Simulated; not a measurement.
Suppose Pd₃PtSe₄ takes space group Cmmm (No. 65), with Pd on 4f and 2b; Pt on 2a; Se on 8n. The guess for Pd₃PtSe₄ was proposed by analogy with related compounds.

Theory: DFT PBE, scalar-relativistic, plane waves, PAW. Cutoff 420 eV, Γ-centred mesh, Gaussian smearing, no spin polarisation.

Energies over the elements count from the elements' standard structures at the same level, with no fitted energy shifts.

Question: Give the relaxed lattice parameters and positions.

Answer:

Space group Cmmm (No. 65). a = 7.450 Å, b = 7.452 Å, c = 6.470 Å, α = 90.00°, β = 90.00°, γ = 90.00°
```
atom  site  symmetry       x       y       z
  Pd    4f     ..2/m  0.2500  0.2500  0.5000
  Pd    2b       mmm  0.5000  0.0000  0.0000
  Pt    2a       mmm  0.0000  0.0000  0.0000
  Se    8n       m.. 0.5000  0.7494  0.2487
```

Pd on a site of symmetry 2/m is surrounded by 4 Se at 2.47 Å; around Pd on a site of symmetry mmm lie 4 Se at 2.47 Å; around Pt lie 4 Se at 2.46 Å; Se has 1 Pt at 2.46 Å and 3 Pd at 2.47 Å. Another local minimum with the same sites may exist.

Question: Where does its energy lie, and is it a metal?

Answer: The energy over the elements is −0.31 eV/atom and the gap on the 6×6×6 mesh of the 8-atom cell is 0 eV (a metal).

The last run used Gaussian smearing of 0.10 eV. Spin–orbit coupling, which can matter for Pt, is left out. The reference form of Se is held partly by dispersion forces, which this level lacks. A later test with randomly moved atoms came back to the same energy, though modes that don't fit the test's cell weren't probed. Another cell of the same search, in P4_2/m, lies 18 meV/atom lower, so this cell isn't the stable form at this level.

Wall times, where recorded: PBE single point (2 runs, 8 atoms), 27 to 28 s each; PBE cell relaxation (3 runs, 8 to 16 atoms), 14 s to 4.1 min each. They ran on one thread of AMD EPYC 9R45 (Zen 5). Launch command: `dft run input.yaml --threads 1 --pin off --max-ram 2560MiB --backend cpu --events-out ev --progress --plain --runs-dir out`. Each time covers all that its run computed. The hosts were shared with other jobs. The program was a development build.
